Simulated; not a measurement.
# Property card for Sn2GeTe4

The calculation used DFT PBE, scalar-relativistic, plane waves, PAW.

Cutoff 420 eV; k points 12×12×12 on the computed 7-atom cell (Γ-centred); Gaussian smearing, width 0.10 eV; no spin polarisation.

The structure is relaxed at this level of theory with its symmetry kept, and needn't be the ground state of this composition.

Space group R-3m:H (No. 166). a = 4.265 Å, b = 4.265 Å, c = 41.876 Å, α = 90.00°, β = 90.00°, γ = 120.00°
```tsv
atom	site	symmetry	x	y	z
Sn	6c	3m	0.6667	0.3333	0.7565
Ge	3a	-3m	0.0000	0.0000	0.0000
Te	6c	3m	0.3333	0.6667	0.7966
Te	6c	3m	0.0000	0.0000	0.7069
```

Formation energy from the elements' standard states (uncorrected)?

-0.165 eV/atom.

Kohn–Sham band gap?

none (metal).

Density of states at the Fermi level?

4.8 states/eV per cell.

Orbital (Löwdin) character within 0.5 eV of the Fermi level?

Te 5p 68 %, Sn 5s 14 %.

Bader charge by site (e)?

Sn (2 in the cell) 0.66, Ge (1 in the cell) 0.39, Te (2 in the cell) -0.41, Te (2 in the cell) -0.44.

Spin-orbit coupling is left out, which matters for the bands of heavy elements. The cell holds layers, chains or molecules and no dispersion correction was added, so their binding is poorly described.

The cell was found from a proposed guess, not taken from experiment. Löwdin shares on free-atom orbitals overweight diffuse shells.

Wall times with 7 atoms in the input, where recorded: PBE single point, 9.3 min; PBE cell relaxation (2 runs), 1.8 to 20 min each. They ran on one thread of Intel Xeon at 2.7 GHz. The times give a sense of scale, and aren't a controlled comparison. The hosts were shared, so the times are rough. The program was a development build.
